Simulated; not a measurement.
The calculation used DFT PBE, scalar-relativistic, plane waves, PAW. All cells share a 420 eV cutoff and Γ-centred k meshes spaced at most about 0.3 Å⁻¹ (about 0.25 or finer for metals, 2π included). No spin polarisation.

All energies are static (0 K, no zero-point motion).

Two relaxed structures of Nb₃Sn₂S₂:

A. Space group I4/mmm (No. 139), tetragonal, a = 3.117 Å, c = 29.421 Å. Around Nb on a site of symmetry 4mm lie 4 S at 2.54 Å, 4 Sn at 3.09 Å and 4 Nb at 3.12 Å; around Nb on a site of symmetry 4/mmm lie 8 Sn at 3.06 Å and 4 Nb at 3.12 Å; Sn is surrounded by 8 Nb at 3.06–3.09 Å, 4 Sn at 3.12 Å and 1 S at 3.42 Å; S is surrounded by 4 Nb at 2.54 Å, 4 S at 3.12 Å and 1 Sn at 3.42 Å.

B. Space group R-3m (No. 166), trigonal, a = 5.882 Å, c = 14.728 Å. Around Nb lie 2 S at 2.47 Å, 4 Nb at 2.94 Å and 4 Sn at 2.94–2.98 Å; Sn on its first site has 6 Nb at 2.94 Å and 2 S at 3.11 Å; around Sn on its second site lie 6 Nb at 2.98 Å and 6 S at 3.46 Å; S has 3 Nb at 2.47 Å, 1 Sn at 3.11 Å, 3 Sn at 3.46 Å, 3 S at 3.64 Å and 3 Sn at 3.84 Å.

Problem. Which would you expect to be lower, and how large is the difference?

Solution. B is lower, by 86 meV/atom. A has space group I4/mmm (No. 139), 20.4 Å³/atom and no gap on its mesh; B has space group R-3m (No. 166), 21.0 Å³/atom and no gap. Counting Nb or Sn atoms around S (for each partner element, those within 1.25 times its shortest distance or 1.15 times the sum of covalent radii, where it is the nearest in units of that sum or under 1.3; a plus sign parts groups by distance over the sum of covalent radii), A has S 4 and B has S 3+7. Both come from invented guesses. The lowest form computed isn't among them: it has space group Cmmm (No. 65), 20.9 Å³/atom and lies 39 meV/atom below the best shown.

In I4/mmm, R-3m an odd number of electrons in the primitive cell allows no gap without spin; a larger cell or a magnetic state could open one. A magnetic state wasn't ruled out in cells without spin, among them I4/mmm, R-3m. Cells relaxed within their symmetry can be saddle points. Some types were kept out of the candidates beforehand, so the set may lack a known form.
